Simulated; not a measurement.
A trial form of HfSi₃W

The calculation used DFT PBE, scalar-relativistic, plane waves, PAW. Cutoff 420 eV, Gaussian smearing, Γ-centred meshes. Cell and atoms relax first on a coarse mesh, the cell is then made exact in the group found at 0.06 to 0.08 Å, and last on a converged mesh; the steps can't lower the symmetry of their start. No spin polarisation.

A trial structure of HfSi₃W was built thus: species swapped into a database cell of CeAl3Pd (I-4m2, No. 119), with Hf on the Ce sites, Si on the Al sites and W on the Pd sites. The dimensions are guesses.

Space group I-4m2 (No. 119). a = 4.033 Å, b = 4.033 Å, c = 10.634 Å, α = 90.00°, β = 90.00°, γ = 90.00°
| atom | site | symmetry | x | y | z |
| --- | --- | --- | --- | --- | --- |
| Hf | 2a | -4m2 | 0.0000 | 0.0000 | 0.0000 |
| Si | 4e | 2mm. | 0.5000 | 0.5000 | 0.1153 |
| Si | 2c | -4m2 | 0.0000 | 0.5000 | 0.2500 |
| W | 2d | -4m2 | 0.5000 | 0.0000 | 0.2500 |

Formation energies are uncorrected and refer to the elements' standard structures at the same level.

Question: Which structure results?

Answer: The symmetry stays I-4m2 (No. 119). The volume per atom shrinks by 10.1 %, from 17.3 to 15.5 Å³. The shortest distance goes from 2.45 Å (Si–Si) to 2.30 Å (Si–Si). The ratio c/a of the conventional cell changes by a factor of 1.18. Conventional cell: a = 3.681 Å, c = 11.475 Å. Around Hf lie 8 Si at 2.85 Å, 4 Si at 3.41 Å and 4 W at 3.41 Å; Si on a site of symmetry 2mm is surrounded by 1 Si at 2.30 Å, 2 Si at 2.52 Å, 2 W at 2.52 Å and 4 Hf at 2.85 Å; around Si on a site of symmetry -4m2 lie 4 Si at 2.52 Å and 4 W at 2.60 Å; around W lie 8 Si at 2.52–2.60 Å and 4 Hf at 3.41 Å.

Space group I-4m2 (No. 119). a = 3.681 Å, b = 3.681 Å, c = 11.475 Å, α = 90.00°, β = 90.00°, γ = 90.00°
```csv
atom,site,symmetry,x,y,z
Hf,2a,-4m2,0.0000,0.0000,0.0000
Si,4e,2mm.,0.5000,0.5000,0.1003
Si,2c,-4m2,0.0000,0.5000,0.2500
W,2d,-4m2,0.5000,0.0000,0.2500
```

Question: Give its energy and gap.

Answer: The energy over the elements is −0.18 eV/atom. The gap on the 12×12×12 mesh of the 5-atom cell is 0 eV (a metal).

The last run used Gaussian smearing of 0.10 eV. These runs have no spin–orbit coupling, which can matter for Hf and W. Symmetry constrained the relaxation, so the result can be a saddle point. Another cell of the same search, in I4mm, lies 94 meV/atom lower, so this cell isn't the stable form at this level.

Run times: 3 of the runs behind this (PBE cell relaxation; inputs of 5 atoms) needed 57 s to 3.8 min of wall time each, on one thread of Intel Xeon Platinum 8259CL (Skylake/Cascade Lake). Launch command: `dft run input.yaml --threads 1 --pin off --max-ram 2560MiB --backend cpu --events-out ev --progress --plain --runs-dir out`. The hosts were shared with other jobs. The program was a development build.
